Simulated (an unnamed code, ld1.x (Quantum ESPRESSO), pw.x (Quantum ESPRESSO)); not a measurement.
## W (Z = 74): does the TM potential hold in the solid?

```
Element                 : tungsten
Generator               : ld1.x (Quantum ESPRESSO) 7.5
Type                    : norm-conserving Troullier–Martins (Kleinman–Bylander form)
Functional              : PBEsol
Relativity              : scalar-relativistic
Frozen core             : [Xe] 4f14
Valence charge          : 6
Reference configuration : 5d4 6s2 6p0
Partial waves           : 6p (bound, empty): rc 3.25 bohr; 5d (bound): rc 2.20 bohr; 6s (bound): rc 2.20 bohr
Local potential         : the s channel
Core correction         : Bessel-smoothed model core, default radius (core density twice the valence density)
```

Crystal test: fcc W in pw.x 7.5, no spin, 14³ k-points, Fermi–Dirac smearing 0.01 Ry, cutoffs 50/200 Ry. The reference is all-electron LAPW (unnamed code) with the same functional, mesh and smearing; V0 and B0 come from Birch–Murnaghan fits to the pressures at five volumes. Errors are pseudo minus all-electron; Δ is the rms difference of the E(V) curves that follow from these fits, minima aligned, over ±6 % about the mean V0. Mesh and smearing are coarse, so the numbers serve the comparison and aren't converged zero-temperature values; the lattice is a test structure that the element need not adopt.

| V (Å³/atom) | P all-electron (GPa) | P pseudo (GPa) |
| --- | --- | --- |
| 15.195 | 17.15 | 23.68 |
| 15.595 | 8.12 | 13.94 |
| 15.995 | 0.14 | 5.35 |
| 16.395 | -6.90 | -2.23 |
| 16.795 | -13.11 | -8.89 |

All-electron: a0 = 4.000 Å (V0 = 16.00 Å³/atom), B0 = 298.8 GPa.

Pseudopotential: mean pressure error (GPa): +5.29; a0 (Å): 4.023; a0 error (%): +0.56; B0 error (%): +0.5; Δ (meV/atom): 17.8. The largest radius (3.25 bohr) exceeds half the bond length (2.67 bohr), so the spheres overlap, which is one possible source of error among others. This is a poor potential for the solid.

At the middle volume, how do free energy and pressure move when the wave cutoff is lowered (ecutrho kept at four times it)?

```csv
cutoff (Ry),shift of F (meV/atom),shift of P (GPa)
22,+976.0,-40.99
30,+37.7,-3.09
40,+3.6,+0.13
```

The run at the middle volume (104 k-points, 7 iterations) took about 6.2 s on one core of a shared host (Neoverse-V1, 32 threads, 247 GiB, load 34).
